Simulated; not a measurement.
A crystal relaxed with r2SCAN in a plane-wave code has space group F-43m (No. 216) and a = 7.283 Å.

| atom | site | x | y | z |
| --- | --- | --- | --- | --- |
| Xx | 4a | 0.0000 | 0.0000 | 0.0000 |
| Te | 4d | 0.2500 | 0.2500 | 0.7500 |

The r2SCAN gap is indirect, 0.75 eV (W to X), below the direct gap of 1.37 eV at X. With HSE06 the valence top lies at W and the conduction bottom at X, 0.97 eV higher; the smallest vertical gap, at X, is 1.63 eV. Meshes: r2SCAN 6×6×6, HSE06 4×4×4. r2SCAN's ε∞ is 8.3 in all directions.

Problem. Which element is Xx?
A. Sn
B. Ge
C. Pb
D. Si

Solution. C. Xx is Pb: PbTe in the zincblende structure. Pb has 4 Te at 3.15 Å; Te has 4 Pb at 3.15 Å.

(Calculated; spin-unpolarised; the phase may be known or hypothetical.)

Spin-orbit coupling is left out; in compounds of Pb, Bi, Tl or Hg it can lower a gap by up to about 1 eV, split its edges or invert the bands.

The meshes of the hybrids are coarse, so their gaps aren't converged to the digits shown.

Cost: 8 timed runs behind this (inputs of 2 atoms) took 5 s to 3.2 min of wall time each (median 24 s), on 2 threads of Arm Neoverse N1. Among them: r2SCAN single point, 10 s; HSE06 single point, 1.9 min. This isn't a like-for-like benchmark. The hosts were shared with other jobs. The program was a development build.
